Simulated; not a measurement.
**rocksalt-structured ThAs**

The computed numbers are results of PBE, scalar-relativistic (no spin polarisation) in a plane-wave PAW code at 420 eV, 10×10×10 k-mesh, Gaussian smearing of 0.05 eV. The datasets are the program's generated set soft_2.

```
Th As
1.0
     0.00000    3.00505    3.00505
     3.00505    0.00000    3.00505
     3.00505    3.00505    0.00000
Th As
1 1
Cartesian
  3.0050 3.0050 3.0050
  0.0000 0.0000 0.0000
```

The start was a prototype's sites filled with these elements; the Crystallography Open Database holds the compound in this structure.

The cell is relaxed to zero pressure at this level.

The cell has space group Fm-3m (read at 0.01 Å). In it the stress is 0.00, 0.00, 0.00, 0.00, 0.00, 0.00 GPa and the largest force component 0.000 eV/Å. Each change below starts from this cell, without further relaxation. Stress is in GPa, positive in compression, in the order xx, yy, zz, yz, xz, xy; energies are counted from the cell above and are free energies with the smearing's entropy, which match forces and stress in a metal.

Task: One atom was moved along a Cartesian axis, and these forces appeared. Which atom, and about how far?
```
atom  Fx (eV/Å)     Fy      Fz
 Th1      0.000  0.000  -0.149
 As2      0.000  0.000   0.149
```

Result: Atom 1 (Th) is moved by 0.02 Å along z; the energy changes by 1.5 meV per cell. Moving the other atom the opposite way is the same thing.

Task: What happens when atom 1 (Th) is moved by 0.12 Å along x?

Result: The energy changes by 53.9 meV per cell, and the force on it along the shift is -0.907 eV/Å (−F/u = 7.56 eV/Å²). Stress: 1.39, -0.01, -0.01, 0.00, 0.00, 0.00.
```tsv
atom	Fx (eV/Å)	Fy	Fz
Th1	-0.907	0.000	0.000
As2	0.907	0.000	0.000
```
In a harmonic crystal the energy would rise by −½F·u = ½ × 7.56 × 0.12² eV = 54.4 meV, which matches.

Task: A single strain component, atoms carried along, gave the stress 0.01, 0.00, 0.01, 0.00, -0.24, 0.00. Which component, and about how large?

Result: An engineering strain of 1 % in xz; the energy changes by 0.4 meV per cell.

Task: A single strain component, atoms carried along, gave the stress -2.25, -0.29, -0.29, 0.00, 0.00, 0.00. Which component, and about how large?

Result: An engineering strain of 1 % in xx; the energy changes by 3.9 meV per cell.

Task: All atoms and the cell are disturbed at random:
```
CELL_PARAMETERS angstrom
-0.05606 2.99039 2.97875
2.96580 -0.04856 2.97125
2.96557 2.98267 -0.04833
ATOMIC_POSITIONS crystal
Th 0.50062 0.50678 0.50258
As 0.99938 0.99322 0.99742
```
Give the energy change, the stress and the forces.

Result: 24.6 meV per cell; stress 1.23, -0.26, 0.70, 0.32, 0.38, 0.42 GPa.
```
atom  Fx (eV/Å)      Fy      Fz
 Th1     -0.424  -0.129  -0.326
 As2      0.424   0.129   0.326
```

Task: All atoms and the cell are disturbed at random:
```xyz
2
Lattice="-0.0058 3.0169 2.9988 3.0208 0.0183 2.9747 3.0554 3.0273 -0.0162" Properties=species:S:1:pos:R:3 pbc="T T T"
Th    3.2784    3.1439    2.8754
As   -0.2432   -0.1126    0.1032
```
Give the energy change, the stress and the forces.

Result: 1164.2 meV per cell; stress 19.54, 2.82, 3.32, 1.05, 3.37, -3.55 GPa.
```tsv
atom	Fx (eV/Å)	Fy	Fz
Th1	-3.887	-1.170	1.137
As2	3.887	1.170	-1.137
```

No spin–orbit coupling, a notable omission for heavy elements. The cell is a metal with an odd number of electrons, and spin polarisation wasn't tried.

Cost: 7 timed runs behind this (PBE single point; inputs of 2 atoms) took 3.5 to 27 s of wall time each (median 4.9 s), on 2 threads (processor not recorded). The program was a development build.
